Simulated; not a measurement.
The calculation used DFT PBE, scalar-relativistic, plane waves, PAW. Settings: cutoff 420 eV, Γ-centred meshes spaced at most about 0.3 Å⁻¹, and about 0.25 Å⁻¹ or finer for metals (2π included), Gaussian smearing. No spin polarisation.

Temperature and zero-point effects are left out.

Two relaxed structures of Li3C2:

1.

```
Li C
1.0
     2.64571    1.52750    4.56199
    -2.64571    1.52750    4.56199
     0.00000   -3.05501    4.56199
Li C
6 4
Direct
  0.15754 0.34246 0.75000
  0.75000 0.15754 0.34246
  0.34246 0.75000 0.15754
  0.84246 0.65754 0.25000
  0.25000 0.84246 0.65754
  0.65754 0.25000 0.84246
  0.79692 0.79692 0.79692
  0.70308 0.70308 0.70308
  0.20308 0.20308 0.20308
  0.29692 0.29692 0.29692
```

2.

```
Li C
1.0
     4.04049   -1.28348    0.00000
     4.04049    1.28348    0.00000
    -1.98057    0.00000    5.99037
Li C
3 2
Direct
  0.18240 0.18240 0.18087
  0.81760 0.81760 0.81913
  0.50000 0.50000 0.50000
  0.76384 0.76384 0.45785
  0.23617 0.23617 0.54215
```

**Question.** Which is lower in energy, and by how much?

**Answer.** Cell 2 is lower, by 39 meV/atom. Cell 1 has space group R-3c (No. 167), 11.1 Å³/atom and no gap on its mesh; cell 2 has space group C2/m (No. 12), 12.4 Å³/atom and no gap. Counting C atoms around Li (those within 1.25 times the shortest such distance or 1.15 times the sum of covalent radii; a slash parts the counts of unlike sites), cell 1 has Li 4 and cell 2 has Li 3/6. Cell 1 holds C–C pairs (shortest 1.28 Å); cell 2 holds C–C chains (shortest 1.43 Å). The lower one is the more open, so pressure narrows the difference. Even the lower one lies +0.09 eV/atom against the reference forms of the elements (uncorrected), so neither is stable at this level. Both come from invented guesses. Checks on cell 2: no imaginary mode at Γ (other wave vectors untested).

In C2/m an odd number of electrons in the primitive cell allows no gap without spin; a larger cell or a magnetic state could open one. Cells relaxed within their symmetry can be saddle points.
